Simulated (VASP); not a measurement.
Wanted: the native input for a VASP 6.6.1 run.

```yaml
Task: electric field gradients
Functional: r2SCAN
Potentials_or_basis: VASP PAW PBE potentials, release 64 (Sr_sv, Ca_sv, F)
Cutoff: 520 eV
k_mesh: 3 × 3 × 3
Occupations: fermi-dirac, width 0.01 eV
Spin: no spin polarisation
Dipole_correction: no
Further_INCAR_settings: LREAL = Auto; ALGO = Normal; EDIFF = 1e-08; NBANDS = 114
```

Crystal: SrCa7F16 (a cell with a defect) (Fluorite).

```xyz
24
Lattice="0.0000 5.4620 5.4620 5.4620 0.0000 5.4620 5.4620 5.4620 0.0000" Properties=species:S:1:pos:R:3 pbc="T T T"
Sr    0.0000    0.0000    0.0000
Ca    2.7310    2.7310    0.0000
Ca    2.7310    0.0000    2.7310
Ca    5.4620    2.7310    2.7310
Ca    0.0000    2.7310    2.7310
Ca    2.7310    5.4620    2.7310
Ca    2.7310    2.7310    5.4620
Ca    5.4620    5.4620    5.4620
F     1.4057    1.4057    1.4057
F     4.0563    4.0563    1.4057
F     4.0563    1.4057    4.0563
F     6.8203    4.1037    4.1037
F     1.4057    4.0563    4.0563
F     4.1037    6.8203    4.1037
F     4.1037    4.1037    6.8203
F     6.8203    6.8203    6.8203
F     4.1037    4.1037    4.1037
F     6.8203    6.8203    4.1037
F     6.8203    4.1037    6.8203
F     9.5183    6.8677    6.8677
F     4.1037    6.8203    6.8203
F     6.8677    9.5183    6.8677
F     6.8677    6.8677    9.5183
F     9.5183    9.5183    9.5183
```

One way to write it, as run:

POSCAR

```
SrCa7F16
1.0
    0.0000000000      5.4620000000      5.4620000000
    5.4620000000      0.0000000000      5.4620000000
    5.4620000000      5.4620000000      0.0000000000
Sr Ca F
1 7 16
Direct
    0.0000000000      0.0000000000      0.0000000000
    0.0000000000      0.0000000000      0.5000000000
    0.0000000000      0.5000000000      0.0000000000
    0.0000000000      0.5000000000      0.5000000000
    0.5000000000      0.0000000000      0.0000000000
    0.5000000000      0.0000000000      0.5000000000
    0.5000000000      0.5000000000      0.0000000000
    0.5000000000      0.5000000000      0.5000000000
    0.1286809509      0.1286809509      0.1286809509
    0.1286809509      0.1286809509      0.6139571473
    0.1286809509      0.6139571473      0.1286809509
    0.1269838965      0.6243387012      0.6243387012
    0.6139571473      0.1286809509      0.1286809509
    0.6243387012      0.1269838965      0.6243387012
    0.6243387012      0.6243387012      0.1269838965
    0.6243387012      0.6243387012      0.6243387012
    0.3756612988      0.3756612988      0.3756612988
    0.3756612988      0.3756612988      0.8730161035
    0.3756612988      0.8730161035      0.3756612988
    0.3860428527      0.8713190491      0.8713190491
    0.8730161035      0.3756612988      0.3756612988
    0.8713190491      0.3860428527      0.8713190491
    0.8713190491      0.8713190491      0.3860428527
    0.8713190491      0.8713190491      0.8713190491
```

INCAR.step1

```
PREC     = Accurate       # precision mode
ENCUT    = 520            # plane-wave cutoff, eV
ISMEAR   = -1             # smearing method
SIGMA    = 0.01           # smearing width, eV
LREAL    = Auto         
LASPH    = T              # aspherical terms in the spheres
NELM     = 60             # most SCF steps
NBANDS   = 114            # bands
GGA      = PE             # functional
ALGO     = Normal         # electronic algorithm
EDIFF    = 1E-4           # SCF threshold, eV
LWAVE    = T              # write WAVECAR
LCHARG   = F              # write CHGCAR
```

INCAR.step2

```
PREC     = Accurate       # precision mode
ENCUT    = 520            # plane-wave cutoff, eV
EDIFF    = 1E-8           # SCF threshold, eV
ISMEAR   = -1             # smearing method
SIGMA    = 0.01           # smearing width, eV
LREAL    = Auto         
LASPH    = T              # aspherical terms in the spheres
NELM     = 60             # most SCF steps
ALGO     = Normal         # electronic algorithm
ISIF     = 2              # what is computed and relaxed
LWAVE    = F              # write WAVECAR
LCHARG   = F              # write CHGCAR
METAGGA  = R2SCAN         # meta-GGA
LMIXTAU  = T            
LEFG     = T            
NBANDS   = 114            # bands
ISTART   = 1
```

KPOINTS

```
Automatic mesh
0
Gamma
  3 3 3
```

Potentials or basis: VASP PAW PBE potentials, release 64 (Sr_sv, Ca_sv, F).

The run is started by

```console
$ cat potpaw_PBE.64/Sr_sv/POTCAR potpaw_PBE.64/Ca_sv/POTCAR potpaw_PBE.64/F/POTCAR > POTCAR
$ cp INCAR.step1 INCAR
$ mpirun -np 1 vasp_std > vasp.out
$ cp INCAR.step2 INCAR
$ mpirun -np 1 vasp_std > vasp.out
```

It gave:

```json
{"Pressure": "1.7 GPa", "Largest force": "0.027 eV/Å", "Band gap on the k mesh": "7.95 eV, direct"}
```

Caveat: the PAW data sets were made with another functional, which shifts forces and pressure a little.

Wall time 16 min on 1 thread of AMD EPYC 9R45 (Zen 5), with other jobs on the host, peak memory 0.56 GiB.
